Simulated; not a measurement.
## Energy ranking of Ti2SiSe2 structures

All numbers below come from DFT PBE, scalar-relativistic, plane waves, PAW. Settings: cutoff 420 eV, Γ-centred meshes spaced at most about 0.3 Å⁻¹, and about 0.25 Å⁻¹ or finer for metals (2π included), Gaussian smearing. No spin polarisation.

Energies over the elements count from the elements' standard structures at the same level, with no fitted energy shifts.

Temperature and zero-point effects are left out. The comparison covers the computed candidates alone. The reference form of Se is held partly by dispersion forces, which this level lacks.

Invented guesses were relaxed alike, and ends that match in structure were merged. ΔE counts from the first row. Coordination counts Se or Si atoms around Ti (for each partner element, those within 1.25 times its shortest distance or 1.15 times the sum of covalent radii, where it is the nearest in units of that sum or under 1.3; a plus sign parts groups by distance over the sum of covalent radii). The ends were matched against large subsets of the Crystallography Open Database and the Materials Project, so a missing match doesn't prove that a structure is unreported.

| # | reached from | type and space group | atoms | Å³/atom | coordination | ΔE (meV/atom) | gap on mesh (eV) | in databases |
| --- | --- | --- | --- | --- | --- | --- | --- | --- |
| 1 | Er2InPd2 type (P4/mbm) | P4/mbm (No. 127) | 10 | 17.2 | Ti 6+4 | 0 | 0.00 | no match |
| 2 | TbNi2Ge2 type (I4/mmm) | I4/mmm (No. 139) | 5 | 19.0 | Ti 4+4 | 13 | 0.00 | no match |
| 3 | random cell | P6/mmm (No. 191) | 5 | 24.5 | Ti 6 | 679 | 0.00 | no match |
| 4 | random cell | P6/mmm (No. 191) | 5 | 27.7 | Ti 1 | 1457 | 0.00 | no match |

The lowest: Space group P4/mbm (No. 127), tetragonal, a = 7.364 Å, c = 3.166 Å. Ti is surrounded by 6 Se at 2.65–2.69 Å, 3 Ti at 3.17–3.22 Å and 4 Si at 3.20 Å; Si has 4 Se at 2.84 Å, 2 Si at 3.17 Å and 8 Ti at 3.20 Å; Se has 6 Ti at 2.65–2.69 Å, 2 Si at 2.84 Å, 1 Se at 2.94 Å and 2 Se at 3.17 Å. Its energy over the elements is −0.37 eV/atom. It lies below the elements, which doesn't yet make it stable against other compounds or structures. An observed structure of this formula, if there is one, may be missing.

```cif
data_structure
_symmetry_space_group_name_H-M 'P4/mbm'
_symmetry_Int_Tables_number 127
_cell_length_a 7.3638
_cell_length_b 7.3638
_cell_length_c 3.1660
_cell_angle_alpha 90.000
_cell_angle_beta 90.000
_cell_angle_gamma 90.000
_cell_volume 171.68
loop_
_atom_site_label
_atom_site_type_symbol
_atom_site_symmetry_multiplicity
_atom_site_Wyckoff_symbol
_atom_site_fract_x
_atom_site_fract_y
_atom_site_fract_z
_atom_site_occupancy
Ti1 Ti 4 h 0.84523 0.34523 0.50000 1
Si1 Si 2 a 0.00000 0.00000 0.00000 1
Se1 Se 4 g 0.14107 0.35893 0.00000 1
```

The second: Space group I4/mmm (No. 139), tetragonal, a = 4.769 Å, c = 8.361 Å. Ti has 4 Se at 2.51 Å and 4 Si at 3.17 Å; around Si lie 2 Se at 2.86 Å and 8 Ti at 3.17 Å; Se has 4 Ti at 2.51 Å, 1 Se at 2.64 Å and 1 Si at 2.86 Å. Counting Se or Si atoms around Ti, the first has Ti 6+4 and the second has Ti 4+4. The second holds Se–Se pairs (shortest 2.64 Å); in the first the shortest Se–Se distance is 2.94 Å, near bonding range too. Cells relaxed within their symmetry can be saddle points.

```cif
data_structure
_symmetry_space_group_name_H-M 'I4/mmm'
_symmetry_Int_Tables_number 139
_cell_length_a 4.7688
_cell_length_b 4.7688
_cell_length_c 8.3608
_cell_angle_alpha 90.000
_cell_angle_beta 90.000
_cell_angle_gamma 90.000
_cell_volume 190.13
loop_
_atom_site_label
_atom_site_type_symbol
_atom_site_symmetry_multiplicity
_atom_site_Wyckoff_symbol
_atom_site_fract_x
_atom_site_fract_y
_atom_site_fract_z
_atom_site_occupancy
Ti1 Ti 4 d 0.00000 0.50000 0.25000 1
Si1 Si 2 a 0.00000 0.00000 0.00000 1
Se1 Se 4 e 0.50000 0.50000 0.15782 1
```

Some types were kept out of the candidates beforehand, so the set may lack a known form.
